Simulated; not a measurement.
**Energy, volume and coordination in GeN**

The calculation used DFT PBE, scalar-relativistic, plane waves, PAW. Settings: cutoff 420 eV, Γ-centred meshes spaced at most about 0.3 Å⁻¹, and about 0.25 Å⁻¹ or finer for metals (2π included), Gaussian smearing. No spin polarisation.

Temperature and zero-point effects are left out. Rows are sorted by volume; energies count from the lowest form computed. Coordination counts N atoms around Ge (those within 1.25 times the shortest such distance or 1.15 times the sum of covalent radii; the shortest distance is added where it is long for a bond). The table shows 5 of 12 forms computed.

| row | form | source | atoms | coordination | V (Å³/atom) | gap on mesh (eV) | ΔE (meV/atom) |
| --- | --- | --- | --- | --- | --- | --- | --- |
| 1 | tungsten carbide type, P-6m2 | invented | 2 | Ge 6 | 11.3 | 0 | 824 |
| 2 | nickel arsenide type, P6_3/mmc | invented | 4 | Ge 6 from 2.3 Å | 11.5 | 0 | ? |
| 3 | Cmcm | invented | 4 | Ge 5 | 11.7 | 0 | 532 |
| 4 | Imm2 | invented | 4 | Ge 3 | 15.2 | 0.66 | 8 |
| 5 | Pnnm | invented | 8 | Ge 3 | 15.3 | 0.54 | 0 |

The cell of row 2:

```
Ge N
1.0
     3.09704    0.00000    0.00000
    -1.54852    2.68211    0.00000
     0.00000    0.00000    5.54987
Ge N
2 2
Direct
  0.00000 0.00000 0.00000
  0.00000 0.00000 0.50000
  0.33333 0.66667 0.25000
  0.66667 0.33333 0.75000
```

Task: How far above the lowest form does the open row lie?

Result: 0.71 eV/atom, which puts it above row 3 and below row 1. Counting N atoms around Ge, row 2 has Ge 6 from 2.3 Å and the lowest form (row 5) has Ge 3. The lowest form (row 5) holds Ge–Ge pairs (shortest 2.50 Å); in row 2 the shortest Ge–Ge distance is 2.77 Å, near bonding range too.

An observed structure of this formula, if there is one, may be missing.

Weakly bound directions are ill-defined at this level, which has no dispersion term (Cmcm), and this can change margins and order among such cells. Kohn–Sham gaps at this level usually fall short of measured ones. In P-6m2 an odd number of electrons in the primitive cell allows no gap without spin; a larger cell or a magnetic state could open one. Cells relaxed within their symmetry can be saddle points. Some candidate types were left out of the draw beforehand, so a known form may be missing.
